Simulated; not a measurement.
Level of theory: DFT PBE, scalar-relativistic, plane waves, PAW. Settings: cutoff 420 eV, Γ-centred meshes spaced at most about 0.3 Å⁻¹, and about 0.25 Å⁻¹ or finer for metals (2π included), Gaussian smearing. No spin polarisation in the final relaxations.

All energies are static (0 K, no zero-point motion).

Two relaxed structures of Sn3W:

A. Space group Pm-3m (No. 221), cubic, a = 5.281 Å. Sn has 2 W at 2.64 Å; W is surrounded by 6 Sn at 2.64 Å.

B. Space group Fm-3m (No. 225), cubic, a = 7.104 Å. Sn on a site of symmetry -43m is surrounded by 4 Sn at 3.08 Å, 4 W at 3.08 Å and 6 Sn at 3.55 Å; Sn on a site of symmetry m-3m is surrounded by 8 Sn at 3.08 Å and 6 W at 3.55 Å; W has 8 Sn at 3.08 Å and 6 Sn at 3.55 Å.

**Question.** Which form is favoured at zero pressure, and by what margin per atom?

**Answer.** A is lower, by 0.42 eV/atom. A has the ReO3 type, space group Pm-3m (No. 221), 36.8 Å³/atom and a gap of 0.44 eV on its mesh; B has the BiF3 (D0_3) type, space group Fm-3m (No. 225), 22.4 Å³/atom and no gap. Counting all near atoms (those within 1.25 times the shortest distance at each site; a plus sign parts nearer from farther groups), A has Sn 2, W 6 and B has Sn 8+6, W 8+6. The lower one is the more open, so pressure narrows the difference. Even the lower one lies +0.41 eV/atom against the reference forms of the elements (uncorrected), so neither is stable at this level. Both come from invented guesses.

These runs have no spin–orbit coupling, which can matter for W. Kohn–Sham gaps at this level usually fall short of measured ones. Cells relaxed within their symmetry can be saddle points.

Of two of the runs behind this (PBE cell relaxation; inputs of 4 atoms), the shorter needed 43 s of wall time and the longer 91 s, on one thread of Intel Xeon at 2.5 GHz (Skylake/Cascade Lake). Launch command: `dft run input.yaml --threads 1 --pin off --max-ram 2560MiB --backend cpu --events-out ev --progress --plain --runs-dir out`. The hosts were shared, and the program was a development build.
